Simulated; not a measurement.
Elements on the sites of an ideal fcc lattice, at a guessed lattice constant:

```xyz
12
Lattice="-3.7109 -3.7109 0.0000 0.0000 3.7109 3.7109 -3.7109 3.7109 -3.7109" Properties=species:S:1:pos:R:3 pbc="T T T"
Co   -3.7109    0.0000    0.0000
Co   -1.8554    0.0000    1.8554
Co   -3.7109    3.7109    0.0000
Ni   -1.8554   -1.8554    0.0000
Ni   -5.5663    0.0000   -1.8554
Ni   -1.8554    1.8554    0.0000
Rh   -3.7109    1.8555   -1.8554
Rh    0.0000    1.8554    1.8554
Rh   -3.7109    1.8554    1.8554
Pd    0.0000    0.0000    0.0000
Pd   -5.5663    1.8555    0.0000
Pd   -1.8554    3.7108    1.8554
```

Cell and atoms were relaxed without symmetry on coarser meshes and computed once more. Level of theory: DFT PBE, scalar-relativistic, plane waves, PAW.

Settings: cutoff 420 eV, Γ-centred mesh 7×7×5 on the computed 12-atom cell, Gaussian smearing of 0.10 eV; collinear spin from starting moments 2.23 2.22 2.24 0.93 0.94 0.93 0.93 0.91 0.93 0.32 0.39 0.37 μB.

The relaxation ran on 3×3×2 (shifted) k points with a smearing of 0.1 eV, from sites shaken by 0.02 Å.

Problem. What does the relaxation give?

Solution. A volume of 13.07 Å³/atom and no gap on the mesh. It lies 0.09 eV/atom above the elements' standard states (static lattices, no corrections for gases). The atoms leave their sites by 0.04 Å (root mean square) and 0.06 Å at most, and the cell stretches by up to 0.7 % at fixed volume. One magnetic start was tried.

```
CELL_PARAMETERS angstrom
-3.76486 -3.72331 0.00352
-0.00320 3.72299 3.73449
-3.75624 3.71822 -3.72653
ATOMIC_POSITIONS crystal
Co 0.66693 0.33005 0.32684
Co 0.49772 0.49965 0.00962
Co 0.33351 0.66282 0.67540
Ni 0.50447 0.00211 0.99326
Ni 0.83034 0.16727 0.66042
Ni 0.16609 0.33558 0.34188
Rh 0.34116 0.17508 0.66631
Rh 0.00165 0.49436 0.00054
Rh 0.65872 0.83048 0.33421
Pd 0.00141 0.00435 0.00073
Pd 0.83038 0.66315 0.66765
Pd 0.17135 0.83379 0.33461
```

The final mesh leaves forces up to 0.11 eV/Å and stresses up to 0.2 GPa: the relaxation ran on a coarser mesh, so the cell's shape, its bonds and its energy belong partly to that mesh.

Cost: 2 runs of about 35 core-minutes in all (earlier runs that led there not counted), on Intel Xeon Platinum 8488C (Sapphire Rapids) (shared hosts).